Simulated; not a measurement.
# Mg₂P₃Ir: from a trial structure to a relaxed crystal

Theory: DFT PBE, scalar-relativistic, plane waves, PAW. Cutoff 420 eV, Γ-centred k mesh, Gaussian smearing, no spin polarisation in the final step.

The start puts Mg₂P₃Ir on the sites of a reported LaAl3Pd2 cell (P6/mmm, No. 191), with Ir in place of La, Mg in place of Pd, P in place of Al, at a guessed volume.

```xyz
6
Lattice="5.3628 0.0000 0.0000 -2.6814 4.6443 0.0000 0.0000 0.0000 4.1151" Properties=species:S:1:pos:R:3 pbc="T T T"
Mg    0.0000    3.0962    0.0000
Mg    2.6814    1.5481    0.0000
P     2.6814    0.0000    2.0576
P     1.3407    2.3222    2.0576
P    -1.3407    2.3222    2.0576
Ir    0.0000    0.0000    0.0000
```

Cell and atoms relax at zero pressure; the relaxation can't lower the symmetry of the start.

The zero of energy is the elements' standard structures at the same level; no fitted shifts are applied.

Q: Describe the relaxed structure.

A: It keeps P6/mmm (No. 191). Conventional cell: a = 4.900 Å, c = 4.848 Å. Around Mg lie 6 P at 2.81 Å, 3 Ir at 2.83 Å and 3 Mg at 2.83 Å; around P lie 4 P at 2.45 Å and 4 Mg at 2.81 Å; Ir is coordinated by 6 Mg at 2.83 Å.

Space group P6/mmm (No. 191). a = 4.900 Å, b = 4.900 Å, c = 4.848 Å, α = 90.00°, β = 90.00°, γ = 120.00°
```json
{"atom": "Mg", "site": "2c", "symmetry": "-6m2", "x": "0.3333", "y": "0.6667", "z": "0.0000"}
{"atom": "P", "site": "3g", "symmetry": "mmm", "x": "0.5000", "y": "0.0000", "z": "0.5000"}
{"atom": "Ir", "site": "1a", "symmetry": "6/mmm", "x": "0.0000", "y": "0.0000", "z": "0.0000"}
```

Q: What are its volume, energy, density and gap?

A: The volume per atom is 16.80 Å³, the density is 5.50 g/cm³ and the energy over the elements is 0.43 eV/atom. The gap on the 12×12×10 mesh is 0 eV (a metal).

The final run used a 12×12×10 mesh on its 6-atom cell and 0.10 eV smearing. For metals, differences of a few meV/atom aren't resolved. Spin–orbit coupling is left out. Symmetry constrained the relaxation, so the result can be a saddle point.

Cost: 2 runs of about 3 core-minutes in all, on Arm Neoverse V2 (shared hosts).